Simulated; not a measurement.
**SrIr₂: settings compared**

The input file (plane waves):

```yaml
crystal:
  lattice:
    - [0.0, 5.14682, 0.0]
    - [4.519198, -2.57341, 0.0]
    - [0.0, 0.0, -5.102719]
  atoms:
    - { symbol: Sr, position: [0.22, 0.0, 0.75] }
    - { symbol: Sr, position: [0.78, 0.0, 0.25] }
    - { symbol: Ir, position: [0.887, 0.334, 0.75] }
    - { symbol: Ir, position: [0.113, 0.666, 0.25] }
    - { symbol: Ir, position: [0.447, 0.334, 0.25] }
    - { symbol: Ir, position: [0.553, 0.666, 0.75] }
  symmetry: { tolerance: 0.0003 }
kpoints:
  mp_grid: { grid: [4, 4, 4], shift: [0, 0, 0] }
magnetization:
  spin_polarized: false
scf:
  occupations: { method: cold, width: 0.0366 }
hamiltonian:
  pseudopotentials: { kind: paw }
  xc: pbe
basis:
  ecutwfc: 420
output:
  forces: true
  stress: true
  eigenvalues: true
relax:
  max_steps: 40
  cell: {}
```

Run with:

```bash
dft run input.yaml --threads 1 --pin off --max-ram 2560MiB --backend cpu --events-out ev --progress --plain --runs-dir out
```

Origin of the cell: a known structure type with other elements, at an estimated volume, so it need not be a known compound.

Output of this run (shortened):

```
Pseudopotentials: kind: paw
Pseudopotential: Sr, paw, valence charge 10, recommended cutoff 420 eV (normal), Sr.paw
Pseudopotential: Ir, paw, valence charge 17, recommended cutoff 420 eV (normal), Ir.paw
Functional definition: PBE
  exchange = pbe_x(kappa = kappa, mu = beta*pi^2/3)
  correlation = pbe_c(beta = beta)
Crystal: 6 atoms, lattice volume = 118.687 Å³
Basis set: ecut = 420 eV, 2331 PW (Γ), exchange–correlation on 72×72×72 points (8 copies of the dense FFT grid, shifted against one another)
Bands: 53, of which v1, the nominal top of the filled ones, is band 44 counted from 1 (43 counted from 0)
Symmetry: 8 space group operations
Space group: Cmcm (ITA 63), of the structure as read, at distance tolerance 1.5e-3 Å
k-points: 21 of 64
[… 4 lines left out …]
Initial density: superposition of atomic densities (neutral atoms: chi_scale 0, normalization atom), corrected by the library's trained network
Functional: x = pbe(κ = 0.804, μ = 0.219515), c = pbe(β = 0.066725)
SCF iter   1: F=—  HF=-54824.696702 eV  Δρ=1.19e-2  dr2=4.32e-2  defer=5
SCF iter   2: F=—  HF=-54824.697089 eV  S|Δr|=    0.00e0  Δρ=6.17e-3  dr2=1.26e-2  defer=31
SCF iter   3: F=—  HF=-54824.696567 eV  S|Δr|=    0.00e0  Δρ=6.14e-4  dr2=4.03e-4  defer=31
SCF iter   4: F=—  HF=-54824.696599 eV  S|Δr|=    0.00e0  Δρ=2.19e-4  dr2=5.29e-5  defer=31
SCF iter   5: F=—  HF=-54824.696559 eV  S|Δr|=    0.00e0  Δρ=5.27e-5  dr2=4.28e-6  defer=31
SCF iter   6: F=—  HF=-54824.696558 eV  S|Δr|=    0.00e0  Δρ=1.54e-5  dr2=2.04e-7  defer=31
SCF iter   7: F=-54824.696559 eV  HF=-54824.696559 eV  S|Δr|=    0.00e0  Δρ=3.26e-6  dr2=1.21e-8
relax step   1: F+E_penalty+E_count = -54824.696559 eV  Δ(F+E_penalty+E_count) = +0.000e0 eV  max|allowed force component| = 1.764e0 eV/Å  Δτ_max = 0.0000 Å  P = -0.796 GPa  Ω = 118.687 Å³  ( […]
relax step   2: F+E_penalty+E_count = -54826.018502 eV  Δ(F+E_penalty+E_count) = -1.322e0 eV  max|allowed force component| = 1.479e0 eV/Å  Δτ_max = 0.1902 Å  P = +0.775 GPa  Ω = 117.801 Å³  e […]
relax step   3: F+E_penalty+E_count = -54827.461141 eV  Δ(F+E_penalty+E_count) = -1.443e0 eV  max|allowed force component| = 9.622e-1 eV/Å  Δτ_max = 0.1953 Å  P = +7.326 GPa  Ω = 116.005 Å³ […]
relax step   4: F+E_penalty+E_count = -54828.949171 eV  Δ(F+E_penalty+E_count) = -1.488e0 eV  max|allowed force component| = 7.087e-1 eV/Å  Δτ_max = 0.1626 Å  P = +8.653 GPa  Ω = 117.726 Å³ […]
relax step   5: F+E_penalty+E_count = -54829.873363 eV  Δ(F+E_penalty+E_count) = -9.242e-1 eV  max|allowed force component| = 5.257e-1 eV/Å  Δτ_max = 0.0845 Å  P = +4.595 GPa  Ω = 121.847 Å³ […]
[… 5 lines left out …]
relax step  11: F+E_penalty+E_count = -54830.519766 eV  Δ(F+E_penalty+E_count) = -4.438e-5 eV  max|allowed force component| = 1.031e-3 eV/Å  Δτ_max = 0.0013 Å  P = -0.006 GPa  Ω = 128.964 Å³ […]
relax step  12: F+E_penalty+E_count = -54830.573802 eV  Δ(F+E_penalty+E_count) = -5.404e-2 eV  max|allowed force component| = 1.288e-3 eV/Å  Δτ_max = 0.0000 Å  P = +0.802 GPa  Ω = 128.964 Å³  stress off target by 2.04e0 GPa […]
relax step  13: F+E_penalty+E_count = -54830.581166 eV  Δ(F+E_penalty+E_count) = -7.363e-3 eV  max|allowed force component| = 1.068e-2 eV/Å  Δτ_max = 0.0034 Å  P = -0.033 GPa  Ω = 130.168 Å³ […]
relax step  14: F+E_penalty+E_count = -54830.581242 eV  Δ(F+E_penalty+E_count) = -7.572e-5 eV  max|allowed force component| = 3.795e-3 eV/Å  Δτ_max = 0.0008 Å  P = +0.001 GPa  Ω = 130.144 Å³ […]
relax step  15: F+E_penalty+E_count = -54830.581443 eV  Δ(F+E_penalty+E_count) = -2.011e-4 eV  max|allowed force component| = 3.752e-3 eV/Å  Δτ_max = 0.0000 Å  P = -0.004 GPa  Ω = 130.144 Å³  stress off target by 3.47e-2 GPa […]
SCF 15 converged in 6 iterations: F = -54830.581443 eV  dr2 = 4.55e-11
basis re-selected at this cell: Δ(F+E_penalty+E_count) = -2.011e-4 eV, ΔP = -0.006 GPa vs the last step (what re-selecting the basis moved, of the pressure what is left beyond the Pulay corre […]
SCF converged after 6 iterations
Stability not checked: this state was not tested for a lower state beside it, because cold or Methfessel-Paxton smearing, or corrected tetrahedra, fill the levels in a way that the test cannot read (fill_not_monotonic; […]
Free energy (F): -54830.581443 eV
Harris-Foulkes:  -54830.581443 eV  (|F-HF|=6.55e-11)
Internal energy: -54830.581394 eV  (E = F + TS)
E sigma→0 (E₀):  -54830.581426 eV
Entropy (-TS):   -0.000049 eV (-0.008 meV/atom)
Fermi energy:    15.146136 eV
--- Per-component energies (eV) ---
  E_band       = -1034.356255
  E_kinetic    = 2979.277304
  E_local      = -9690.975538  (includes V_loc(G=0)·N_el)
  E_nonlocal   = 698.963753
  E_hartree    = 3755.221112
  E_xc         = -1416.821788
  E_vxc        = -1522.034847  (∫ρ·V_xc dr)
  E_paw        = -42283.567214  (= ΣΔE_a)
  E_vpaw       = -1010.029589  (= ΣTr[D̂ρ^β])
  E_aug_tail   = 0.000240  (compensation charges beyond the density's cutoff)
  E_ewald      = -8872.679263
  E_smearing   = -0.000049  (= −TS)
  Σ components = -54830.581443   (vs F -54830.581443, Δ=0.00e0)
--- Forces (eV/Å), atoms counted from 1 ---
  atom   1  Sr    -0.000000     0.000090     0.000000
  atom   2  Sr     0.000000    -0.000090    -0.000000
  atom   3  Ir    -0.003752    -0.003257    -0.000000
  atom   4  Ir     0.003752     0.003257     0.000000
  atom   5  Ir    -0.003752     0.003257     0.000000
  atom   6  Ir     0.003752    -0.003257    -0.000000
  max |Σ_I F_I| component: 1.73e-18 eV/Å
--- Stress (GPa, compression-positive) ---
        0.008040      -0.000000       0.000000
       -0.000000      -0.034740       0.000000
        0.000000       0.000000       0.013605
  P = ⅓ Tr σ = -0.0044 GPa (-0.044 kbar)
--- Relaxed structure (13 steps of the walk, 13 accepted, 2 SCFs on fresh bases) ---
  F+E_penalty+E_count = -54830.581443 eV   max|allowed force component| = 3.752e-3 eV/Å   (the final SCF, on the basis selected at the relaxed cell)
  cell:  # Å, volume = 130.1444 Å³
    - [0.0, 5.225946, 0.0]
    - [5.347113, -2.612973, -2.406e-17]
    - [2.717e-17, 0.0, -4.657374]
  atoms:
    - { symbol: Sr, position: [0.249903, -5.278e-19, 0.750000] }
    - { symbol: Sr, position: [0.750097, -5.278e-19, 0.25] }
    - { symbol: Ir, position: [0.852989, 0.461891, 0.750000] }
    - { symbol: Ir, position: [0.147011, 0.538109, 0.25] }
    - { symbol: Ir, position: [0.608903, 0.461891, 0.25] }
    - { symbol: Ir, position: [0.391097, 0.538109, 0.750000] }
```

The same input was run again with these changes:

1. `scf.mixing.preconditioner` default → none
2. `scf.mixing.algorithm` default → anderson; `scf.mixing.beta` default → 0.7; `scf.mixing.ndim` default → 2
3. `scf.occupations.method` cold → gaussian; `scf.occupations.width` 0.0366 → 0.005
4. `basis.ecutwfc` 420 → "250 eV"; `hamiltonian.hubbard` default → { sites: [{ species: Ir, l: d, u_eff: 8.0 }], double_counting: fll }

```csv
run,end,SCF iterations,volume (Å³/atom),max force component (eV/Å),moment (μB),ΔE(σ→0) (meV/atom)
base,converged,94,21.69,0.004,–,0
1,converged,101,21.69,0.004,–,0.00
2,converged,117,21.69,0.002,–,0.00
3,converged,95,21.69,0.001,–,-0.03
4,relaxation steps ran out,509,–,–,–,–
```

Energies are compared only where functional, datasets, charge and starting cell are the same.

Caveats of the base run: no moments, though an odd count or open d shells may carry them; no spin-orbit coupling, though heavy elements are present; the k mesh is coarse if the cell is a metal; the relaxation held the start's symmetry, so the end may be a saddle point.

The base run took 2 min on 1 thread of Arm Neoverse V1 (shared host), peak memory 0.43 GiB, from the program's own first density.
